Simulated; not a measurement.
Method: DFT PBE, scalar-relativistic, plane waves, PAW. All cells share a 420 eV cutoff and Γ-centred k meshes spaced at most about 0.3 Å⁻¹ (about 0.25 or finer for metals, 2π included). No spin polarisation in the final relaxations.

All energies are static (0 K, no zero-point motion).

Two forms of ZrH were relaxed alike.

1.

```
CELL_PARAMETERS angstrom
2.91946 0.00000 0.00000
0.00000 2.91946 0.00000
0.00000 0.00000 2.91946
ATOMIC_POSITIONS crystal
Zr 0.00000 0.00000 0.00000
H 0.50000 0.50000 0.50000
```

2.

```
CELL_PARAMETERS angstrom
4.37088 0.00000 0.00000
0.00000 4.37088 0.00000
0.00000 0.00000 4.37088
ATOMIC_POSITIONS crystal
Zr 0.50000 0.00000 0.50000
Zr 0.50000 0.50000 0.00000
Zr 0.00000 0.50000 0.50000
H 0.00000 0.50000 0.00000
H 0.00000 0.00000 0.50000
H 0.50000 0.00000 0.00000
```

Problem. Which is lower in energy, and by how much?

Solution. Cell 2 is lower, by 0.36 eV/atom. Cell 1 has the caesium chloride type, space group Pm-3m (No. 221), 12.4 Å³/atom and no gap on its mesh; cell 2 has space group Pm-3m (No. 221), 13.9 Å³/atom and no gap. Counting H atoms around Zr (those within 1.25 times the shortest such distance or 1.15 times the sum of covalent radii), cell 1 has Zr 8 and cell 2 has Zr 4. The lower one is the more open, so pressure narrows the difference. Both come from invented guesses. The part of the Crystallography Open Database at hand lists ZrH in space group No. 131, which no cell shown has.

With hydrogen, zero-point motion can shift such differences by 10 meV/atom or more. A magnetic state wasn't ruled out in cells without spin, among them Pm-3m at 12.4 Å³/atom, Pm-3m at 13.9 Å³/atom. Cells relaxed within their symmetry can be saddle points.

Of two of the runs behind this (PBE cell relaxation; inputs of 2 to 6 atoms), the shorter took 5.3 s of wall time and the longer 6.3 s, on one thread of AMD EPYC 9R45 (Zen 5). Launch command: `dft run input.yaml --threads 1 --pin off --max-ram 2048MiB --backend cpu --events-out ev --progress --plain --runs-dir out`. The hosts were shared, so the times are rough. The program was a development build.
